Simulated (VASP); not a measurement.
The system is MgSe.

```
CELL_PARAMETERS angstrom
2.51304 -3.36845 0.00000
2.51304 3.36845 0.00000
-0.00841 0.00000 3.10616
ATOMIC_POSITIONS crystal
Mg 0.00000 0.00000 0.50000
Se 0.50000 0.50000 0.00000
```

The cell was built by a generator and needn't be a form met in nature.

* Program: VASP 6.6.1
* Task: relaxation of cell and atoms
* Functional: PBE
* Potentials or basis: VASP PAW PBE potentials, release 64 (Mg, Se)
* Cutoff: 520 eV
* k mesh: 4 × 4 × 5
* Occupations: gaussian, width 0.15 eV
* Spin: no spin polarisation

At the start: pressure -5.0 GPa; volume 26.29 Å³/atom.

Question: Where does the relaxation end?

Answer: Over 22 steps the energy falls by 447.3 meV/atom and the volume is 27.03 Å³/atom (+2.8 %); space group Cmmm (No. 65, to 0.05 Å).

Step by step:
```tsv
step	energy change (eV)	largest force (eV/Å)	pressure (GPa)	volume (Å³)
1	0.0000	0.0000	-4.96	52.59
2	-0.2147	0.0000	-0.50	46.56
3	-0.2375	0.0000	6.96	41.64
4	-0.2542	0.0000	2.84	43.90
5	-0.4647	0.0000	4.29	42.78
6	-0.4049	0.0000	10.60	38.26
7	-0.6623	0.0000	5.97	40.89
8	-0.6604	0.0000	6.36	40.62
9	-0.7259	0.0000	0.25	44.55
10	-0.7272	0.0000	0.92	43.96
11	-0.7576	0.0000	0.45	44.97
12	-0.8029	0.0000	-0.59	47.97
13	-0.8258	0.0000	-0.10	48.40
14	-0.8677	0.0000	1.46	49.56
15	-0.8698	0.0000	2.30	49.94
16	-0.8879	0.0000	1.20	52.00
17	-0.8908	0.0000	0.85	53.11
18	-0.8908	0.0000	0.78	53.33
19	-0.8944	0.0000	0.16	53.94
20	-0.8947	0.0000	-0.12	54.21
21	-0.8947	0.0000	-0.16	54.18
22	-0.8947	0.0000	0.01	54.06
```

Final structure:
```cif
data_structure
_symmetry_space_group_name_H-M 'P 1'
_symmetry_Int_Tables_number 1
_cell_length_a 4.3614
_cell_length_b 4.3614
_cell_length_c 3.6677
_cell_angle_alpha 89.993
_cell_angle_beta 89.993
_cell_angle_gamma 129.206
_cell_volume 54.06
loop_
_atom_site_label
_atom_site_type_symbol
_atom_site_fract_x
_atom_site_fract_y
_atom_site_fract_z
_atom_site_occupancy
Mg1 Mg 0.00000 0.00000 0.50000 1
Se1 Se 0.50000 0.50000 0.00000 1
```

The PBE cell relaxation behind this (2 atoms in its input) took 32 s of wall time on one MPI rank of Intel Xeon 6975P-C (Granite Rapids). Command: `mpirun -np 1 vasp_std > vasp.out`. The host was shared, so the time is rough.
